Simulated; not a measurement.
# Calculated with an electronic-structure code: CoAs$_{2}$, settings compared

Run with:

```bash
dft run input.yaml --threads 1 --pin off --max-ram 2560MiB --backend cpu --events-out ev --progress --plain --runs-dir out
```

The input file (plane waves):

```yaml
crystal:
  lattice:
    - [5.241869, 0.0, 0.0]
    - [0.0, 5.987244, 0.0]
    - [0.0, 0.0, 2.90325]
  atoms:
    - { symbol: Co, position: [0.0, 0.0, 0.0] }
    - { symbol: Co, position: [0.5, 0.5, 0.5] }
    - { symbol: As, position: [0.17067, 0.36607, 0.0] }
    - { symbol: As, position: [0.82933, 0.63393, 0.0] }
    - { symbol: As, position: [0.67067, 0.13393, 0.5] }
    - { symbol: As, position: [0.32933, 0.86607, 0.5] }
  symmetry: { tolerance: 0.0003 }
kpoints:
  mp_grid: { grid: [4, 3, 6], shift: [0, 0, 0] }
magnetization:
  spin_polarized: false
scf:
  occupations: { method: fermi_dirac }
hamiltonian:
  pseudopotentials: { kind: paw }
  xc: pbe
basis:
  ecutwfc: 420
output:
  forces: true
  stress: true
  eigenvalues: true
```

Origin of the cell: a known structure type with other elements, at an estimated volume, so it need not be a known compound.

The smearing width isn't typed, so it takes its default of 0.1 eV.

Output of this run (shortened):

```
Pseudopotentials: kind: paw
Pseudopotential: Co, paw, valence charge 17, recommended cutoff 420 eV (normal), Co.paw
Pseudopotential: As, paw, valence charge 15, recommended cutoff 420 eV (normal), As.paw
Functional definition: PBE
  exchange = pbe_x(kappa = kappa, mu = beta*pi^2/3)
  correlation = pbe_c(beta = beta)
Crystal: 6 atoms, lattice volume = 91.117 Å³
Basis set: ecut = 420 eV, 1761 PW (Γ), exchange–correlation on 72×90×40 points (8 copies of the dense FFT grid, shifted against one another)
Bands: 57, of which v1, the nominal top of the filled ones, is band 47 counted from 1 (46 counted from 0)
Symmetry: 8 space group operations
Space group: Pnnm (ITA 58), of the structure as read, at distance tolerance 1.3e-3 Å
k-points: 24 of 72
[… 4 lines left out …]
Initial density: superposition of atomic densities (neutral atoms: chi_scale 0, normalization atom), corrected by the library's trained network
Functional: x = pbe(κ = 0.804, μ = 0.219515), c = pbe(β = 0.066725)
SCF iter   1: F=—  HF=-29678.391898 eV  Δρ=1.30e-2  dr2=6.14e-2  defer=5
SCF iter   2: F=—  HF=-29678.377984 eV  Δρ=5.04e-3  dr2=1.14e-2  defer=9
SCF iter   3: F=—  HF=-29678.375549 eV  Δρ=9.92e-4  dr2=8.90e-4  defer=9
SCF iter   4: F=—  HF=-29678.375450 eV  Δρ=2.99e-4  dr2=6.43e-5  defer=9
SCF iter   5: F=—  HF=-29678.375414 eV  Δρ=9.84e-5  dr2=9.89e-6  defer=9
SCF iter   6: F=—  HF=-29678.375411 eV  Δρ=4.59e-5  dr2=1.62e-6  defer=9
SCF iter   7: F=—  HF=-29678.375410 eV  Δρ=2.06e-5  dr2=2.72e-7  defer=9
SCF iter   8: F=-29678.375410 eV  HF=-29678.375410 eV  Δρ=5.30e-6  dr2=2.39e-8
SCF 1 converged in 8 iterations: F = -29678.375410 eV  dr2 = 2.39e-8
SCF converged after 8 iterations
Free energy (F): -29678.375410 eV
Harris-Foulkes:  -29678.375410 eV  (|F-HF|=1.45e-8)
Internal energy: -29678.283668 eV  (E = F + TS)
E sigma→0 (E₀):  -29678.329539 eV
Entropy (-TS):   -0.091742 eV (-15.290 meV/atom)
Fermi energy:    15.168644 eV
--- Per-component energies (eV) ---
  E_band       = -1285.239913
  E_kinetic    = 1328.025414
  E_local      = -12343.614873  (includes V_loc(G=0)·N_el)
  E_nonlocal   = -1767.248951
  E_hartree    = 6144.208067
  E_xc         = -638.298581
  E_vxc        = -732.391788  (∫ρ·V_xc dr)
  E_paw        = -10376.451870  (= ΣΔE_a)
  E_vpaw       = -58.415387  (= ΣTr[D̂ρ^β])
  E_aug_tail   = 0.000172  (compensation charges beyond the density's cutoff)
  E_ewald      = -12024.903045
  E_smearing   = -0.091742  (= −TS)
  Σ components = -29678.375410   (vs F -29678.375410, Δ=0.00e0)
--- Forces (eV/Å), atoms counted from 1 ---
  atom   1  Co    -0.000000    -0.000000     0.000000
  atom   2  Co     0.000000     0.000000     0.000000
  atom   3  As     0.902972    -0.410570     0.000000
  atom   4  As    -0.902972     0.410570     0.000000
  atom   5  As     0.902972     0.410570     0.000000
  atom   6  As    -0.902972    -0.410570     0.000000
  max |Σ_I F_I| component: 5.55e-17 eV/Å
--- Stress (GPa, compression-positive) ---
        1.989951       0.000000       0.000000
        0.000000      -0.475595       0.000000
        0.000000       0.000000       7.360356
  P = ⅓ Tr σ = 2.9582 GPa (29.582 kbar)
```

The same input was run again with these changes:

1. `scf.initial_density.chi_scale` default → 0.3; `hamiltonian.dispersion` default → d3bj; `basis.ecutwfc` 420 → "58.8 Ry"
2. `scf.occupations.method` fermi_dirac → tetrahedron_uncorrected
3. `scf.lower_state_search` default → standard; `scf.occupations.method` fermi_dirac → cold; `scf.occupations.width` default → 0.3; `hamiltonian.pseudopotentials` { kind: paw } → { kind: nc, accuracy: standard }
4. `scf.occupations.method` fermi_dirac → gaussian; `scf.occupations.width` default → 0.025; `scf.convergence.dr2_threshold` default → 1.0e-11; `hamiltonian.hubbard` default → { sites: [{ species: Co, l: d, u_eff: 4.0 }], double_counting: amf }

```
 run        end  SCF iterations  P (GPa)  max force component (eV/Å)  moment (μB)  ΔE(σ→0) (meV/atom)
base  converged               8     2.96                       0.903            –                   0
   1  converged              13    -2.16                       0.903            –                   –
   2  converged              10     3.04                       0.912            –               15.99
   3  converged              11   -33.60                       1.722            –                   –
   4  converged              16     5.04                       0.662            –                   –
```

Energies are compared only where functional, datasets, charge and starting cell are the same.

Not properties of the system: run 3 (too coarse or loose: `scf.occupations.width` = 0.3).

Caveats of the base run: no spin polarisation, so a magnetic state may lie lower; the k mesh is coarse if the cell is a metal.

Run 3: the cutoff lies below the datasets' advice; wide smearing.

The base run took 3.5 s on 1 thread of Intel(R) Xeon(R) 6975P-C (Granite Rapids) (shared host), peak memory 0.47 GiB, from the program's own first density.
